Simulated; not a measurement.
## Structures of Mg3W: which is lowest?

Plane-wave DFT with scalar-relativistic PAW potentials, cutoff 420 eV, Γ-centred meshes chosen by cell and gap, Gaussian smearing with energies taken to zero width. Every cell was relaxed (cell and atoms) in a run of its own, within the symmetry of its start. Functional: PBE.

Relaxed structures (starts from databases or built by putting these elements on another compound's sites):
A. Pm-3m, 4 atoms in the computed cell, a = 4.197 Å; sites (symmetry × multiplicity) Mg 4/mm.m × 3, W m-3m × 1; start: built
B. Pm-3n, 8 atoms in the computed cell, a = 5.348 Å; sites (symmetry × multiplicity) Mg -4m.2 × 6, W m-3. × 2; start: built
C. P6_3/mmc, 8 atoms in the computed cell, a = 4.786 Å, c = 8.526 Å; sites (symmetry × multiplicity) Mg -6m2 × 2 + 3m. × 4, W -6m2 × 2; start: built

Q: Rank them by energy. Could pressure change the order?

A:
| structure | group | E − E(lowest) (meV/atom) | V (Å³/atom) | gap on mesh (eV) |
| --- | --- | --- | --- | --- |
| A | Pm-3m | 0.0 | 18.48 | 0.00 |
| B | Pm-3n | 188 | 19.12 | 0.00 |
| C | P6_3/mmc | 290 | 21.15 | 0.00 |

A is lowest, 188 meV/atom under B. The lowest is also the densest of these, so pressure wouldn't bring one of the others in at first order. Other structures may lie lower than all of these, and vibrations aren't counted.

Spin-orbit coupling is left out, which matters for the bands of heavy elements.

Time and hardware: 3 timed runs behind this (PBE cell relaxation; inputs of 4 to 8 atoms) took 37 s to 2.5 min of wall time each, on one thread of Arm Neoverse V2. Launch command: `dft run input.yaml --threads 1 --pin off --max-ram 2560MiB --backend cpu --events-out ev --progress --plain --runs-dir out`. The hosts were shared, so the times are rough. The program was a development build.
